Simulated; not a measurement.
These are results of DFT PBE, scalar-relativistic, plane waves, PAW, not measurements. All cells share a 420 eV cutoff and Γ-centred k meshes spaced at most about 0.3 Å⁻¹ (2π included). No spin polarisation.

All energies are static (0 K, no zero-point motion).

Compare these two cells of LiZnF3, each relaxed at this level.

1. Space group R-3c (No. 167), trigonal, a = 5.241 Å, c = 14.174 Å. Li has 3 F at 1.85 Å; Zn is surrounded by 6 F at 2.07 Å; around F lie 1 Li at 1.85 Å and 2 Zn at 2.07 Å.

2. Space group R-3 (No. 148), trigonal, a = 5.193 Å, c = 14.348 Å. Li has 3 F at 1.92 Å and 3 F at 2.31 Å; around Zn on its first site lie 6 F at 2.07 Å; Zn on its second site has 6 F at 2.07 Å; F has 1 Li at 1.92 Å, 2 Zn at 2.07 Å and 1 Li at 2.31 Å.

**Question.** Which is lower in energy, and by how much?

**Answer.** Cell 2 is lower, by 6 meV/atom. Cell 1 has space group R-3c (No. 167), 11.2 Å³/atom and a gap of 4.21 eV on its mesh; cell 2 has space group R-3 (No. 148), 11.2 Å³/atom and a gap of 4.28 eV. Counting F atoms around Li and Zn (those within 1.25 times the shortest such distance or 1.15 times the sum of covalent radii; a plus sign parts nearer from farther groups), cell 1 has Li 3, Zn 6 and cell 2 has Li 3+3, Zn 6. Origin: cell 1, invented; cell 2, invented, then shaken at random and relaxed again.

Kohn–Sham gaps at this level usually fall short of measured ones. Cells relaxed within their symmetry can be saddle points.
